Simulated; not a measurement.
All numbers below come from DFT PBE, scalar-relativistic, plane waves, PAW. All cells share a 420 eV cutoff and Γ-centred k meshes spaced at most about 0.3 Å⁻¹ (about 0.25 or finer for metals, 2π included). No spin polarisation in the final relaxations.

All energies are static (0 K, no zero-point motion). All come from trial cells, and lower structures may exist.

Task: Order these relaxed structures of AlGaN by energy, lowest first, with the energy over the lowest of them.
A.

```xyz
3
Lattice="3.9482 0.0000 0.0000 0.0000 3.9482 0.0000 0.0000 0.0000 3.5199" Properties=species:S:1:pos:R:3 pbc="T T T"
Al    0.0000    0.0000    0.0000
Ga    1.9741    1.9741    0.0000
N     0.0000    0.0000    1.7600
```

B.

```xyz
6
Lattice="4.4967 0.0000 0.0000 -2.2484 3.8943 0.0000 0.0000 0.0000 4.4860" Properties=species:S:1:pos:R:3 pbc="T T T"
Al    0.0000    2.5962    3.3645
Al    2.2484    1.2981    1.1215
Ga    0.0000    0.0000    1.1215
Ga    0.0000    0.0000    3.3645
N     0.0000    2.5962    1.1215
N     2.2484    1.2981    3.3645
```

C.

```xyz
3
Lattice="3.1855 0.0000 0.0000 -1.5927 2.7587 0.0000 0.0000 0.0000 6.3848" Properties=species:S:1:pos:R:3 pbc="T T T"
Al    0.0000    0.0000    3.1924
Ga    0.0000    1.8391    0.0000
N     1.5927    0.9196    0.0000
```

D.

```xyz
6
Lattice="4.2194 0.0000 0.0000 -2.1097 3.6541 0.0000 0.0000 0.0000 5.2129" Properties=species:S:1:pos:R:3 pbc="T T T"
Al    0.0000    0.0000    2.6064
Al    0.0000    0.0000    0.0000
Ga    0.0000    2.4361    3.9097
Ga    2.1097    1.2180    1.3032
N     0.0000    2.4361    1.3032
N     2.1097    1.2180    3.9097
```

Result: C (0 meV/atom), A (113 meV/atom), B (371 meV/atom), D (651 meV/atom). Forms: C P-6m2; A P4/mmm; B P6_3/mmc; D P6_3/mmc. Counting N atoms around Al and Ga (those within 1.25 times the shortest such distance or 1.15 times the sum of covalent radii, 1.27 where that leaves under three; a plus sign parts nearer from farther groups; the shortest distance is added where it exceeds 1.18 times the sum of covalent radii): C has Al 6 from 3.7 Å, Ga 3; A has Al 2, Ga 8 from 3.3 Å; B has Al 2+3, Ga 3 from 2.6 Å; D has Al 6 from 2.8 Å, Ga 5 from 2.4 Å. Even the lowest lies +0.30 eV/atom against the elements.

Weakly bound directions are ill-defined at this level, which has no dispersion term (P-6m2), and this can change margins and order among such cells. In P-6m2, P4/mmm an odd number of electrons in the primitive cell allows no gap without spin; a larger cell or a magnetic state could open one. Cells relaxed within their symmetry can be saddle points. Some candidate types were left out of the draw beforehand, so a known form may be missing.

Cost: 4 of the runs behind this (PBE cell relaxation; inputs of 3 to 6 atoms) needed 63 s to 2.8 min of wall time each, on one thread of Intel Xeon at 2.5 GHz (Skylake/Cascade Lake). Launch command: `dft run input.yaml --threads 1 --pin off --max-ram 2560MiB --backend cpu --events-out ev --progress --plain --runs-dir out`. The hosts were shared, and the program was a development build.
